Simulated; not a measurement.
All numbers below come from DFT PBE, scalar-relativistic, plane waves, PAW. Settings: cutoff 420 eV, Γ-centred meshes spaced at most about 0.3 Å⁻¹, and about 0.25 Å⁻¹ or finer for metals (2π included), Gaussian smearing. No spin polarisation.

These are static total energies at zero pressure.

Two relaxed structures of Ca3Yb:

A. Space group Pm-3m (No. 221), cubic, a = 5.469 Å. Ca is surrounded by 4 Yb at 3.87 Å and 8 Ca at 3.87 Å; Yb is surrounded by 12 Ca at 3.87 Å.

B. Space group Fm-3m (No. 225), cubic, a = 8.645 Å. Ca on a site of symmetry m-3m has 8 Ca at 3.74 Å and 6 Yb at 4.32 Å; Ca on a site of symmetry -43m has 4 Ca at 3.74 Å, 4 Yb at 3.74 Å and 6 Ca at 4.32 Å; Yb has 8 Ca at 3.74 Å and 6 Ca at 4.32 Å.

Question: Which form is favoured at zero pressure, and by what margin per atom?

Answer: A is lower, by 13 meV/atom. A has the Cu3Au (L1_2) type, space group Pm-3m (No. 221), 40.9 Å³/atom and no gap on its mesh; B has the BiF3 (D0_3) type, space group Fm-3m (No. 225), 40.4 Å³/atom and no gap. Counting all near atoms (those within 1.25 times the shortest distance at each site; a plus sign parts nearer from farther groups), A has Ca 12, Yb 12 and B has Ca 8+6, Yb 8+6. Both come from invented guesses. The lowest form computed isn't among them: it has Ca and Yb ordered on hcp sites, space group P-6m2 (No. 187), 40.9 Å³/atom and lies 8 meV/atom below the best shown.

For metals, differences of a few meV/atom aren't resolved. The 4f shell of Yb is treated without a Hubbard U. Cells relaxed within their symmetry can be saddle points. Some structure types and database cells were kept out of the candidates from the start, so a known form may be missing.
